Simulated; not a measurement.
Level of theory: DFT PBE, scalar-relativistic, plane waves, PAW. Settings: cutoff 420 eV, Γ-centred meshes spaced at most about 0.3 Å⁻¹, and about 0.25 Å⁻¹ or finer for metals (2π included), Gaussian smearing. No spin polarisation in the final relaxations.

Temperature and zero-point effects are left out. All come from trial cells, and lower structures may exist.

Problem. Which of these relaxed structures of InGaSe is the lowest in energy?
A.

```cif
data_structure
_symmetry_space_group_name_H-M 'P-6m2'
_symmetry_Int_Tables_number 187
_cell_length_a 4.7025
_cell_length_b 4.7025
_cell_length_c 4.1629
_cell_angle_alpha 90.000
_cell_angle_beta 90.000
_cell_angle_gamma 120.000
_cell_volume 79.72
loop_
_atom_site_label
_atom_site_type_symbol
_atom_site_symmetry_multiplicity
_atom_site_Wyckoff_symbol
_atom_site_fract_x
_atom_site_fract_y
_atom_site_fract_z
_atom_site_occupancy
In1 In 1 e 0.66667 0.33333 0.00000 1
Ga1 Ga 1 b 0.00000 0.00000 0.50000 1
Se1 Se 1 d 0.33333 0.66667 0.50000 1
```

B.

```cif
data_structure
_symmetry_space_group_name_H-M 'P-6m2'
_symmetry_Int_Tables_number 187
_cell_length_a 4.8691
_cell_length_b 4.8691
_cell_length_c 3.8661
_cell_angle_alpha 90.000
_cell_angle_beta 90.000
_cell_angle_gamma 120.000
_cell_volume 79.38
loop_
_atom_site_label
_atom_site_type_symbol
_atom_site_symmetry_multiplicity
_atom_site_Wyckoff_symbol
_atom_site_fract_x
_atom_site_fract_y
_atom_site_fract_z
_atom_site_occupancy
In1 In 1 a 0.00000 0.00000 0.00000 1
Ga1 Ga 1 f 0.66667 0.33333 0.50000 1
Se1 Se 1 c 0.33333 0.66667 0.00000 1
```

C.

```cif
data_structure
_symmetry_space_group_name_H-M 'P6_3/mmc'
_symmetry_Int_Tables_number 194
_cell_length_a 5.4165
_cell_length_b 5.4165
_cell_length_c 5.7768
_cell_angle_alpha 90.000
_cell_angle_beta 90.000
_cell_angle_gamma 120.000
_cell_volume 146.78
loop_
_atom_site_label
_atom_site_type_symbol
_atom_site_symmetry_multiplicity
_atom_site_Wyckoff_symbol
_atom_site_fract_x
_atom_site_fract_y
_atom_site_fract_z
_atom_site_occupancy
In1 In 2 c 0.33333 0.66667 0.25000 1
Ga1 Ga 2 b 0.00000 0.00000 0.25000 1
Se1 Se 2 d 0.66667 0.33333 0.25000 1
```

D.

```cif
data_structure
_symmetry_space_group_name_H-M 'P-6m2'
_symmetry_Int_Tables_number 187
_cell_length_a 4.7653
_cell_length_b 4.7653
_cell_length_c 3.9031
_cell_angle_alpha 90.000
_cell_angle_beta 90.000
_cell_angle_gamma 120.000
_cell_volume 76.76
loop_
_atom_site_label
_atom_site_type_symbol
_atom_site_symmetry_multiplicity
_atom_site_Wyckoff_symbol
_atom_site_fract_x
_atom_site_fract_y
_atom_site_fract_z
_atom_site_occupancy
In1 In 1 b 0.00000 0.00000 0.50000 1
Ga1 Ga 1 d 0.33333 0.66667 0.50000 1
Se1 Se 1 e 0.66667 0.33333 0.00000 1
```

Solution. C. It has space group P6_3/mmc (No. 194); the next, A, with space group P-6m2 (No. 187), lies 20 meV/atom higher. Counting Se atoms around Ga and In (those within 1.25 times the shortest such distance or 1.15 times the sum of covalent radii; the shortest distance is added where it is long for a bond), the lowest has In 5, Ga 3 from 3.1 Å and the next has In 6 from 3.4 Å, Ga 3.

A magnetic state wasn't ruled out in cells without spin, among them P6_3/mmc. Cells relaxed within their symmetry can be saddle points. Some structure types and database cells were kept out of the candidates from the start, so a known form may be missing.

Timing: 4 of the runs behind this (PBE cell relaxation; inputs of 3 to 6 atoms) needed 51 s to 1.9 min of wall time each, on one thread of Intel Xeon 6975P-C (Granite Rapids). Launch command: `dft run input.yaml --threads 1 --pin off --max-ram 2560MiB --backend cpu --events-out ev --progress --plain --runs-dir out`. The hosts were shared, so the times are rough. The program was a development build.
